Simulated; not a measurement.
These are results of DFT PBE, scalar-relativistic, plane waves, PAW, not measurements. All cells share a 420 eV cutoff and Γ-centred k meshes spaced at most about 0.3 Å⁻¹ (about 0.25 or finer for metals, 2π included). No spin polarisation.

Temperature and zero-point effects are left out.

Compare these two cells of Cd₄P, each relaxed at this level.

A.

```cif
data_structure
_symmetry_space_group_name_H-M 'Fd-3m:1'
_symmetry_Int_Tables_number 227
_cell_length_a 10.0190
_cell_length_b 10.0190
_cell_length_c 10.0190
_cell_angle_alpha 90.000
_cell_angle_beta 90.000
_cell_angle_gamma 90.000
_cell_volume 1005.72
loop_
_atom_site_label
_atom_site_type_symbol
_atom_site_symmetry_multiplicity
_atom_site_Wyckoff_symbol
_atom_site_fract_x
_atom_site_fract_y
_atom_site_fract_z
_atom_site_occupancy
Cd1 Cd 32 e 0.39554 0.39554 0.39554 1
P1 P 8 a 0.50000 0.00000 0.50000 1
```

B.

```cif
data_structure
_symmetry_space_group_name_H-M 'P-1'
_symmetry_Int_Tables_number 2
_cell_length_a 4.8044
_cell_length_b 6.5006
_cell_length_c 8.2967
_cell_angle_alpha 70.231
_cell_angle_beta 88.665
_cell_angle_gamma 72.299
_cell_volume 231.38
loop_
_atom_site_label
_atom_site_type_symbol
_atom_site_symmetry_multiplicity
_atom_site_Wyckoff_symbol
_atom_site_fract_x
_atom_site_fract_y
_atom_site_fract_z
_atom_site_occupancy
Cd1 Cd 2 i 0.88706 0.73021 0.54835 1
Cd2 Cd 2 i 0.95000 0.73110 0.08516 1
Cd3 Cd 2 i 0.49512 0.63014 0.31537 1
Cd4 Cd 2 i 0.51720 0.71595 0.85158 1
P1 P 2 i 0.97013 0.98270 0.74264 1
```

Problem. Which form is favoured at zero pressure, and by what margin per atom?

Solution. B is lower, by 71 meV/atom. A has space group Fd-3m (No. 227), 25.1 Å³/atom and no gap on its mesh; B has space group P-1 (No. 2), 23.1 Å³/atom and no gap. Counting Cd atoms around P (those within 1.25 times the shortest such distance or 1.15 times the sum of covalent radii; a plus sign parts nearer from farther groups), A has P 4 and B has P 6+1. The denser one is the lower, and pressure would at first widen the difference. Even the lower one lies +0.05 eV/atom against the reference forms of the elements (uncorrected), so neither is stable at this level. In A, Cd is surrounded by 1 P at 2.53 Å and 3 Cd at 2.96 Å; around P lie 4 Cd at 2.53 Å. In B, Cd on its first site is surrounded by 2 P at 2.73–2.77 Å and 5 Cd at 3.04–3.30 Å; around Cd on its second site lie 2 P at 2.77–2.81 Å, 4 Cd at 2.92–3.13 Å and 3 Cd at 3.30–3.48 Å; P is surrounded by 6 Cd at 2.65–2.81 Å and 1 Cd at 3.11 Å; 2 more sites not described. Origin: A, invented; B, invented, then shaken at random and relaxed again.

Cells relaxed within their symmetry can be saddle points.
